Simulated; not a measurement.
Polymorphs of ScBiTe3

Computed with an electronic-structure code, DFT PBE, scalar-relativistic, plane waves, PAW. Settings: cutoff 420 eV, Γ-centred meshes spaced at most about 0.3 Å⁻¹, and about 0.25 Å⁻¹ or finer for metals (2π included), Gaussian smearing. Spin is collinear in cells that carry moments; the others ran without spin or lost their moments.

The zero of energy is the elements' standard structures at the same level; no fitted shifts are applied.

These are static total energies at zero pressure. Larger cells and other orderings weren't all tried, so the list isn't exhaustive. For metals, differences of a few meV/atom aren't resolved. No dispersion correction is applied, so the spacing and binding between layers, chains or molecules are poorly described (P4mm), and this can change margins and order among such cells. These runs have no spin–orbit coupling, which can matter for Bi and Te. The reference form of Te is held partly by dispersion forces, which this level lacks. Another magnetic order may lie lower.

Invented guesses were relaxed alike, and ends that match in structure, energy and magnetic state were merged. ΔE counts from the first row. Coordination counts Te atoms around Bi and Sc (those within 1.25 times the shortest such distance or 1.15 times the sum of covalent radii; a plus sign parts nearer from farther groups; the shortest distance is added where it is long for a bond). The ends were matched against large subsets of the Crystallography Open Database and the Materials Project, so a missing match doesn't prove that a structure is unreported.

| # | reached from | type and space group | atoms | Å³/atom | coordination | ΔE (meV/atom) | gap on mesh (eV) | moments | in databases |
| --- | --- | --- | --- | --- | --- | --- | --- | --- | --- |
| 1 | random cell | P4mm (No. 99) | 5 | 34.5 | Sc 5, Bi 4 | 0 | 0.00 | none | no match |
| 2 | random cell | P4/mmm (No. 123) | 5 | 40.4 | Sc 2+4, Bi 4 | 48 | 0.00 | none | no match |
| 3 | random cell | P4/mmm (No. 123) | 5 | 33.2 | Sc 8, Bi 6 | 49 | 0.00 | none | no match |
| 4 | Pr3InO type (Pm-3m) | cubic perovskite, Pm-3m (No. 221) | 5 | 33.8 | Sc 6, Bi 12 from 3.9 Å | 212 | 0.00 | none | no match |
| 5 | CeRu3C type (Pm-3m) | cubic perovskite, Pm-3m (No. 221) | 5 | 39.5 | Sc 12 from 4.1 Å, Bi 6 | 801 | 0.00 | parallel, 0.6 μB | no match |

The lowest: Space group P4mm (No. 99), tetragonal, a = 4.443 Å, c = 8.749 Å. Sc has 5 Te at 2.85–2.95 Å and 4 Bi at 3.77 Å; Bi has 4 Te at 3.23 Å and 4 Sc at 3.77 Å; Te on a site of symmetry 2mm has 2 Sc at 2.95 Å and 4 Te at 3.14 Å; Te on a site of symmetry 4mm has 1 Sc at 2.85 Å and 4 Bi at 3.23 Å. Its energy over the elements is −0.38 eV/atom. It lies below the elements, which doesn't yet make it stable against other compounds or structures. An observed structure of this formula, if there is one, may be missing.

Space group P4mm (No. 99). a = 4.443 Å, b = 4.443 Å, c = 8.749 Å, α = 90.00°, β = 90.00°, γ = 90.00°
```json
{"atom": "Sc", "site": "1a", "symmetry": "4mm", "x": "0.0000", "y": "0.0000", "z": "0.6956"}
{"atom": "Bi", "site": "1b", "symmetry": "4mm", "x": "0.5000", "y": "0.5000", "z": "0.9339"}
{"atom": "Te", "site": "2c", "symmetry": "2mm.", "x": "0.5000", "y": "0.0000", "z": "0.4742"}
{"atom": "Te", "site": "1a", "symmetry": "4mm", "x": "0.0000", "y": "0.0000", "z": "0.0212"}
```

The second: Space group P4/mmm (No. 123), tetragonal, a = 6.049 Å, c = 5.525 Å. Around Sc lie 2 Te at 2.76 Å and 4 Te at 3.02 Å; Bi has 4 Te at 3.02 Å; Te on a site of symmetry mmm has 2 Bi at 3.02 Å and 2 Sc at 3.02 Å; around Te on a site of symmetry 4/mmm lie 2 Sc at 2.76 Å. Counting Te atoms around Bi and Sc, the first has Sc 5, Bi 4 and the second has Sc 2+4, Bi 4. Cells relaxed within their symmetry can be saddle points.

```xyz
5
Lattice="6.0494 0.0000 0.0000 0.0000 6.0494 0.0000 0.0000 0.0000 5.5255" Properties=species:S:1:pos:R:3 pbc="T T T"
Sc    3.0247    3.0247    0.0000
Bi    0.0000    0.0000    0.0000
Te    0.0000    3.0247    0.0000
Te    3.0247    0.0000    0.0000
Te    3.0247    3.0247    2.7627
```

Some candidate types were left out of the draw beforehand, so a known form may be missing.
